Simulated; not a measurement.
## Two runs on TiSi

The cell is built from the zincblende type as a first guess.

First run: DFT, PBE, PAW with the program's default frozen-core files, scalar-relativistic.

Command: `dft run input.yaml --threads 1 --pin off --max-ram 2048MiB --backend cpu --events-out ev --progress --plain --runs-dir out` The run took 12 s on 1 thread of Arm Neoverse V1, on a shared host, peak memory 0.36 GiB.

```yaml
crystal:
  lattice:
    - [0.0, 2.9490149925, 2.9490149925]
    - [2.9490149925, 0.0, 2.9490149925]
    - [2.9490149925, 2.9490149925, 0.0]
  atoms:
    - { symbol: Ti, position: [0.0, 0.0, 0.0] }
    - { symbol: Si, position: [0.25, 0.25, 0.25] }
kpoints:
  mp_grid: { grid: [12, 12, 12] }
scf:
  occupations: { method: fermi_dirac, width: 0.05 }
hamiltonian:
  xc: pbe
  pseudopotentials: { kind: paw }
output:
  forces: true
  stress: true
relax:
  f_tol: 0.005
  max_steps: 80
  cell: {}
```

Result: converged; relaxed volume 24.274 Å³/atom; 18 SCF iterations in all.

The input is then changed:

```diff
@@ -10,5 +10,5 @@
   mp_grid: { grid: [12, 12, 12] }
 scf:
-  occupations: { method: fermi_dirac, width: 0.05 }
+  occupations: { method: methfessel_paxton, width: 0.2 }
 hamiltonian:
   xc: pbe
@@ -17,4 +17,8 @@
   forces: true
   stress: true
+  write_density: true
+  write_potential: true
+  elf: true
+  volumetric_format: npy
 relax:
   f_tol: 0.005
```

(1) Predict the outcome of the changed run.

## Answers

(1) It converged; energy at zero smearing +0.1 meV/atom from the first run; relaxed volume 24.282 Å³/atom; 15 SCF iterations in all.
